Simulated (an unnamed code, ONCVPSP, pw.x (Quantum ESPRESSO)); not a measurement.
# magnesium (Mg): does the ONCV potential hold in the solid?

- Element: Mg (Z = 12)
- Generator: ONCVPSP 4.0.1.1 (patched build)
- Type: optimised norm-conserving Vanderbilt (ONCV)
- Functional: LDA (Perdew-Wang 92)
- Relativity: scalar-relativistic
- Frozen core: [Ne]
- Valence charge: 2
- Reference configuration: 3s0.5 (charge +1.5)
- Partial waves: 3s: rc 2.20 bohr, ncon 5, nbas 10, qcut 3.6 1/bohr, 1 projector; p scattering state at 0.02 Ha: rc 2.20 bohr, ncon 5, nbas 9, qcut 3.1 1/bohr, local; d scattering state at 0.07 Ha: rc 2.40 bohr, ncon 3, nbas 7, qcut 4 1/bohr, 2 projectors, debl 2.3 Ha
- Local potential: the p channel
- Core correction: polynomial model core, fcfact 0.15

In the p channel the program set the typed energies aside and used 0.050 Ha.

Crystal test: fcc Mg in pw.x 7.5, no spin, 13³ k-points, Fermi–Dirac smearing 0.01 Ry, cutoffs 50/200 Ry. The reference is all-electron LAPW (unnamed code) with the same functional, mesh and smearing; V0 and B0 come from Birch–Murnaghan fits to the pressures at five volumes. Errors are pseudo minus all-electron; Δ is the rms difference of the E(V) curves that follow from these fits, minima aligned, over ±6 % about the mean V0. Mesh and smearing are coarse, so the numbers serve the comparison and aren't converged zero-temperature values; the lattice is a test structure that the element need not adopt.

All-electron: a0 = 4.436 Å (V0 = 21.83 Å³/atom), B0 = 38.5 GPa.

Q: How far does the potential miss the all-electron equation of state?

A: mean pressure error (GPa): -1.98. The pressure does not cross zero within the volumes sampled, so no fit is given. This is a poor potential for the solid.

| V (Å³/atom) | P all-electron (GPa) | P pseudo (GPa) |
| --- | --- | --- |
| 20.779 | 2.10 | -0.17 |
| 21.326 | 0.94 | -1.17 |
| 21.873 | -0.08 | -2.04 |
| 22.420 | -0.97 | -2.81 |
| 22.967 | -1.77 | -3.49 |

Q: At the middle volume, how do free energy and pressure move when the wave cutoff is lowered (ecutrho kept at four times it)?

A:

```json
{"cutoff (Ry)": "22", "shift of F (meV/atom)": "+1.1", "shift of P (GPa)": "-0.01"}
{"cutoff (Ry)": "30", "shift of F (meV/atom)": "+0.6", "shift of P (GPa)": "+0.01"}
{"cutoff (Ry)": "40", "shift of F (meV/atom)": "+0.1", "shift of P (GPa)": "-0.00"}
```

The run at the middle volume (84 k-points, 5 iterations) took about 12 s on one core of a shared host (Neoverse-N1, 64 threads, 124 GiB, load 58).
